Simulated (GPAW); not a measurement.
# MnSi (Pm-3m) in GPAW: single point with LDA

Aim: the single point of MnSi with LDA.

Everything below comes from runs of GPAW 26.7.0. Logs are shortened: lines on timing, memory, paths and dates and some standing lists are left out, and cuts for length are marked. The log counts tension as positive stress, the text compression.

## Step 1: The structure

The structure is cubic, space group Pm-3m (No. 221). The conventional cell has a = 3.072 Å, b = 3.072 Å, c = 3.072 Å, α = 90.00°, β = 90.00°, γ = 90.00°. Mn (site symmetry m-3m) has 8 Si at 2.66 Å as nearest neighbours. Si (site symmetry m-3m) is surrounded by 8 Mn at 2.66 Å.

The cell was built by a generator and needn't be a form met in nature.

## Step 2: Single point, LDA, collinear spin, ferromagnetic start

run.py

```python
from ase.dft.bandgap import bandgap
from ase.io import read, write
from ase.units import GPa
from gpaw import GPAW, PW

atoms = read('MnSi.xyz')
atoms.set_initial_magnetic_moments([5.0, 0.0])

calc = GPAW(mode=PW(400),
            xc='LDA',
            kpts={'size': (7, 7, 7), 'gamma': True},
            occupations={'name': 'fermi-dirac', 'width': 0.05},
            nbands=20,
            maxiter=120,
            txt='gpaw.txt')
atoms.calc = calc
energy = atoms.get_potential_energy()
forces = atoms.get_forces()
stress = atoms.get_stress()
calc.write('gs.gpw')
write('result.traj', atoms)
print(f'Energy: {energy:.6f} eV')
print('Forces (eV/A):')
print(forces.round(4))
print('Stress (GPa):', (stress / GPa).round(3))
print('Moments:', calc.get_magnetic_moments().round(3))
print('Fermi level:', round(calc.get_fermi_level(), 4), 'eV')
print(f'Gap: {bandgap(calc)[0]:.4f} eV, direct: {bandgap(calc, direct=True)[0]:.4f} eV')
```

MnSi.xyz

```xyz
2
Lattice="3.0721807200 0.0000000000 0.0000000000 0.0000000000 3.0721807200 0.0000000000 0.0000000000 0.0000000000 3.0721807200" Properties=species:S:1:pos:R:3 pbc="T T T"
Mn     0.0000000000      0.0000000000      0.0000000000
Si     1.5360903600      1.5360903600      1.5360903600
```

Potentials or basis: the program's PAW data sets (release 1.2.1) made for this functional, pw.

Started as:

```sh
$ OMP_NUM_THREADS=1 python run.py
```

gpaw.txt:

```text
__  _  _
 | _ |_)|_||  |
 |__||  | ||/\| - 26.7.0

Input parameters:
  mode=PW(ecut=400.0),
  kpts=MonkhorstPack(size=(7, 7, 7), gamma=True),
  maxiter=120,
  nbands=20,
  occupations=Occupations(name='fermi-dirac', width=0.05),
  xc=XC(name='LDA')

Diagonalizing LCAO Hamiltonian
Converting LCAO to pw mode
   .-------.
  /|       |
 * |       |
 | |  Si   |
 | .-------.
 |/       /
 Mn------*

Atoms  # Å, Bohr magnetons
|   | symbol |        x |        y |        z |    initial magnetic moments |
|---|--------|----------|----------|----------|-----------------------------|
| 0 |     Mn | 0.000000 | 0.000000 | 0.000000 | ( 0.0000,  0.0000,  5.0000) |
| 1 |     Si | 1.536090 | 1.536090 | 1.536090 | ( 0.0000,  0.0000,  0.0000) |

Unit cell  # Å
| periodic |        x |        y |        z |  lengths |    angles |
|----------|----------|----------|----------|----------|-----------|
|      yes | 3.072181 | 0.000000 | 0.000000 | 3.072181 | 90.000000 |
|      yes | 0.000000 | 3.072181 | 0.000000 | 3.072181 | 90.000000 |
|      yes | 0.000000 | 0.000000 | 3.072181 | 3.072181 | 90.000000 |

Number of symmetries: 48
Symmetry operations  # r_c * U_cc + t_c -> r_c
|    | kind |            matrix            |
|----|------|------------------------------|
|  0 |  E   |  1, 0, 0,  0, 1, 0,  0, 0, 1 |
|  1 |  σ   |  1, 0, 0,  0, 1, 0,  0, 0,-1 |
|  2 |  σ   |  1, 0, 0,  0, 0, 1,  0, 1, 0 |
|  3 |  C4  |  1, 0, 0,  0, 0, 1,  0,-1, 0 |
|  4 |  C4  |  1, 0, 0,  0, 0,-1,  0, 1, 0 |
|  5 |  σ   |  1, 0, 0,  0, 0,-1,  0,-1, 0 |
|  6 |  σ   |  1, 0, 0,  0,-1, 0,  0, 0, 1 |
|  7 |  C2  |  1, 0, 0,  0,-1, 0,  0, 0,-1 |
|  8 |  σ   |  0, 1, 0,  1, 0, 0,  0, 0, 1 |
|  9 |  C2  |  0, 1, 0,  1, 0, 0,  0, 0,-1 |
| 10 |  C3  |  0, 1, 0,  0, 0, 1,  1, 0, 0 |
| 11 |  S6  |  0, 1, 0,  0, 0, 1, -1, 0, 0 |
| 12 |  S6  |  0, 1, 0,  0, 0,-1,  1, 0, 0 |
| 13 |  C3  |  0, 1, 0,  0, 0,-1, -1, 0, 0 |
| 14 |  C4  |  0, 1, 0, -1, 0, 0,  0, 0, 1 |
| 15 |  S4  |  0, 1, 0, -1, 0, 0,  0, 0,-1 |
| 16 |  C3  |  0, 0, 1,  1, 0, 0,  0, 1, 0 |
| 17 |  S6  |  0, 0, 1,  1, 0, 0,  0,-1, 0 |
| 18 |  σ   |  0, 0, 1,  0, 1, 0,  1, 0, 0 |
| 19 |  C4  |  0, 0, 1,  0, 1, 0, -1, 0, 0 |
| 20 |  C2  |  0, 0, 1,  0,-1, 0,  1, 0, 0 |
| 21 |  S4  |  0, 0, 1,  0,-1, 0, -1, 0, 0 |
| 22 |  S6  |  0, 0, 1, -1, 0, 0,  0, 1, 0 |
| 23 |  C3  |  0, 0, 1, -1, 0, 0,  0,-1, 0 |
| 24 |  S6  |  0, 0,-1,  1, 0, 0,  0, 1, 0 |
| 25 |  C3  |  0, 0,-1,  1, 0, 0,  0,-1, 0 |
| 26 |  C4  |  0, 0,-1,  0, 1, 0,  1, 0, 0 |
| 27 |  σ   |  0, 0,-1,  0, 1, 0, -1, 0, 0 |
| 28 |  S4  |  0, 0,-1,  0,-1, 0,  1, 0, 0 |
| 29 |  C2  |  0, 0,-1,  0,-1, 0, -1, 0, 0 |
| 30 |  C3  |  0, 0,-1, -1, 0, 0,  0, 1, 0 |
| 31 |  S6  |  0, 0,-1, -1, 0, 0,  0,-1, 0 |
| 32 |  C4  |  0,-1, 0,  1, 0, 0,  0, 0, 1 |
| 33 |  S4  |  0,-1, 0,  1, 0, 0,  0, 0,-1 |
| 34 |  S6  |  0,-1, 0,  0, 0, 1,  1, 0, 0 |
| 35 |  C3  |  0,-1, 0,  0, 0, 1, -1, 0, 0 |
| 36 |  C3  |  0,-1, 0,  0, 0,-1,  1, 0, 0 |
| 37 |  S6  |  0,-1, 0,  0, 0,-1, -1, 0, 0 |
| 38 |  σ   |  0,-1, 0, -1, 0, 0,  0, 0, 1 |
| 39 |  C2  |  0,-1, 0, -1, 0, 0,  0, 0,-1 |
| 40 |  σ   | -1, 0, 0,  0, 1, 0,  0, 0, 1 |
| 41 |  C2  | -1, 0, 0,  0, 1, 0,  0, 0,-1 |
| 42 |  C2  | -1, 0, 0,  0, 0, 1,  0, 1, 0 |
| 43 |  S4  | -1, 0, 0,  0, 0, 1,  0,-1, 0 |
| 44 |  S4  | -1, 0, 0,  0, 0,-1,  0, 1, 0 |
| 45 |  C2  | -1, 0, 0,  0, 0,-1,  0,-1, 0 |
| 46 |  C2  | -1, 0, 0,  0,-1, 0,  0, 0, 1 |
| 47 |  i   | -1, 0, 0,  0,-1, 0,  0, 0,-1 |

BZ-sampling:
  Number of BZ points: 343
  Number of IBZ points: 20

  Monkhorst-Pack size: [7, 7, 7]
  Monkhorst-Pack shift: [0, 0, 0]

K-points  # in reciprocal-cell coordinates
|     |                                coordinates |     weight |
|-----|--------------------------------------------|------------|
|   0 | (  0.00000000,   0.00000000,   0.00000000) | 0.00291545 |
|   1 | (  0.14285714,   0.00000000,   0.00000000) | 0.01749271 |
|   2 | (  0.14285714,   0.14285714,   0.00000000) | 0.03498542 |
|   3 | (  0.14285714,   0.14285714,   0.14285714) | 0.02332362 |
|   4 | (  0.28571429,   0.00000000,   0.00000000) | 0.01749271 |
|   5 | (  0.28571429,   0.14285714,   0.00000000) | 0.06997085 |
|   6 | (  0.28571429,   0.14285714,   0.14285714) | 0.06997085 |
|   7 | (  0.28571429,   0.28571429,   0.00000000) | 0.03498542 |
|   8 | (  0.28571429,   0.28571429,   0.14285714) | 0.06997085 |
|   9 | (  0.28571429,   0.28571429,   0.28571429) | 0.02332362 |
| ... |                                            |            |
|  19 | (  0.42857143,   0.42857143,   0.42857143) | 0.02332362 |

Plane wave coefficients: 534
Cutoff: 400.0 eV

Spin-components: 2 (collinear spins)
Bands:           20
Projectors:      11
Spin-degeneracy: 1
Datatype:        complex128

Parallelization:
  kpt:    1
  domain: 1
  band:   1

Density:
  Valence electrons: 19.0
  Components: 2
  Grid points: [15 15 15]
  Charge: 0.0  # |e|

Potential:
  Grid points: [15 15 15]

species:
  Mn:
    name:    Manganese
    Z:       25.0
    valence: 15
    core:    10
    charge:  0.0  # [|e|]
    compensation charges:
      type: gauss
      rc: 0.38  # [Å]
      lmax: 2
    cutoffs:
      filter: 2.14  # [Å]
      core: 0.86  # [Å]
    projectors
    | kind |    occ | energy [eV] | rcut [Å] |
    |------|--------|-------------|----------|
    |   3s |  2.000 |     -85.387 |    1.275 |
    |   4s |  2.000 |      -5.282 |    1.275 |
    |   3p |  6.000 |     -54.493 |    1.281 |
    |   4p |  0.000 |      -1.471 |    1.281 |
    |   3d |  5.000 |      -7.009 |    1.138 |
    |    d |        |      20.203 |    1.138 |

    Using partial waves for Mn as LCAO basis

  Si:
    name:    Silicon
    Z:       14.0
    valence: 4
    core:    10
    charge:  0.0  # [|e|]
    compensation charges:
      type: gauss
      rc: 0.33  # [Å]
      lmax: 2
    cutoffs:
      filter: 1.86  # [Å]
      core: 2.06  # [Å]
    projectors
    | kind |    occ | energy [eV] | rcut [Å] |
    |------|--------|-------------|----------|
    |   3s |  2.000 |     -10.878 |    1.058 |
    |   3p |  2.000 |      -4.162 |    1.058 |
    |    s |        |      16.334 |    1.058 |
    |    p |        |      23.049 |    1.058 |
    |    d |        |       0.000 |    1.058 |

    Using partial waves for Si as LCAO basis

Reference energy: -39314.185157  # eV

eigensolver:
  PPCG
  Converge bands: occupied
  niter=2

density mixing:
  MSR1-Mixer
  Pratt-step length: 0.05
  Maximum mixing coefficient: 0.75
  Old densities: 10
  SVD Regularization: 0.005
  Good broyden scale: 1.0
  Trust region scale: 1.0
  Backstep threshold: 4.0
  History deletion threshold: 6.0
  Fourier metric: weight=20.0, sigma=0.015

occupation numbers:
  Fermi-Dirac:
    width: 0.0500  # eV

poisson solver:
  ecut: 3200.0  # eV

xc functional:
  name: None

convergence criteria:
- Maximum [total energy] change in last 3 cyles: 0.0005 eV / valence electron
- Maximum integral of absolute [dens]ity change: 0.0001 electrons / valence electron
- Maximum integral of absolute [eigenst]ate change: 4e-08 eV^2 / valence electron
maximum number of iterations: 120

SCF iterations
|iter     | |      energy | eigst |  dens |  magmom |
|---------|-|-------------|-------|-------|---------|
|iter:   1| |  -15.618056 | +0.13 |       |  +5.0105|
|iter:   2| |  -15.625491 | -2.51 | -0.89 |  +4.9179|
|iter:   3| |  -16.179407 | -2.74 | -0.92 |  +3.8044|
|iter:   4| |  -16.256892 | -2.12 | -1.08 |  +2.7293|
|iter:   5| |  -16.251122 | -3.25 | -1.45 |  +2.3327|
|iter:   6| |  -16.295742 | -3.37 | -1.80 |  +1.8028|
|iter:   7| |  -16.335854 | -2.70 | -1.64 |  +0.4117|
|iter:   8| |  -16.339196 | -3.29 | -1.49 |  +0.7406|
|iter:   9| |  -16.345213c| -3.56 | -1.73 |  +1.2737|
|iter:  10| |  -16.343035c| -3.69 | -2.05 |  +0.8736|
|iter:  11| |  -16.348748c| -4.00 | -2.04 |  +1.2156|
|iter:  12| |  -16.348446c| -4.48 | -2.29 |  +1.0430|
|iter:  13| |  -16.349599c| -5.01 | -2.54 |  +1.1417|
|iter:  14| |  -16.349393c| -5.87 | -2.86 |  +1.1030|
|iter:  15| |  -16.349510c| -6.67 | -3.31 |  +1.1170|
|iter:  16| |  -16.349482c| -7.76c| -3.80 |  +1.1133|
|iter:  17| |  -16.349488c| -8.54c| -4.41c|  +1.1140|

Converged in 17 steps
Energy contributions relative to reference atoms: (reference = -39314.185157)

Energy contributions:
  Kinetic:         -14.436397
  Coulomb:          12.692386
  Zero:              0.206385
  External:          0.000000
  Xc:              -14.802212
  Entropy:          -0.019301
  Spinorbit:         0.000000
  ----------------------------
  Free energy:     -16.359139
  Extrapolated:    -16.349488

dipole moment: (-6.935382, -6.935382, -6.935382)  # |e|*Ang

Total magnetic moment: (0.000000, 0.000000, 1.114020)

Local magnetic moments
|        x |        y |         z |
|----------|----------|-----------|
| 0.000000 | 0.000000 |  1.145541 |  # Mn   0
| 0.000000 | 0.000000 | -0.052025 |  # Si   1

Fermi level: 7.871
Eigenvalues  # (at kpt = [0.000, 0.000, 0.000])
| band index |      eig [eV] | occ [0-1] |      eig [eV] | occ [0-1] |
|------------|---------------|-----------|---------------|-----------|
|          0 |       -70.885 |     1.000 |       -69.660 |     1.000 |
|          1 |       -40.024 |     1.000 |       -38.836 |     1.000 |
|          2 |       -40.024 |     1.000 |       -38.836 |     1.000 |
|          3 |       -40.024 |     1.000 |       -38.836 |     1.000 |
|          4 |        -3.523 |     1.000 |        -3.497 |     1.000 |
|          5 |         5.521 |     1.000 |         6.165 |     1.000 |
|          6 |         5.521 |     1.000 |         6.165 |     1.000 |
|          7 |         7.384 |     1.000 |         8.517 |     0.000 |
|          8 |         7.384 |     1.000 |         8.517 |     0.000 |
|          9 |         7.384 |     1.000 |         8.517 |     0.000 |
|         10 |        10.506 |     0.000 |        10.522 |     0.000 |
|         11 |        10.506 |     0.000 |        10.522 |     0.000 |
|         12 |        10.506 |     0.000 |        10.522 |     0.000 |
|         13 |        15.635 |     0.000 |        15.864 |     0.000 |
|         14 |        15.635 |     0.000 |        15.864 |     0.000 |
|         15 |        16.220 |     0.000 |        16.391 |     0.000 |
|        ... |               |           |               |           |
|         19 |        27.420 |     0.000 |        27.628 |     0.000 |

No gap
No difference between direct/indirect transitions

Forces  # eV/Ang
|       x |       y |       z |
|---------|---------|---------|
| 0.00000 | 0.00000 | 0.00000 |  # Mn   0
| 0.00000 | 0.00000 | 0.00000 |  # Si   1

Stress tensor  # eV/Ang^3
|        x |        y |        z |
|----------|----------|----------|
| 0.233841 | 0.000000 | 0.000000 |
| 0.000000 | 0.233841 | 0.000000 |
| 0.000000 | 0.000000 | 0.233841 |

# Writing to gs.gpw (mode='')
```

Wall time 15 s (1 thread of Arm Neoverse V1, shared host); peak memory 0.13 GiB.

These settings aren't checked as converged: the numbers below hold their error.

What came out:

| Item | Value |
| --- | --- |
| Free energy | -16.3591 eV |
| Pressure | -37.5 GPa |
| Band gap on the k mesh | none (metal or under the smearing width) |
| Net moment | 1.11 μB per cell |
| Site moments | Mn +1.15; Si -0.05 μB |

Caveat: the cutoff is short for stress and forces, so pressures can be off by a GPa or more; the pressure on the cell as given is tens of GPa; the moment fell far below its start of 5 μB, so a state of higher moment may lie lower in energy.
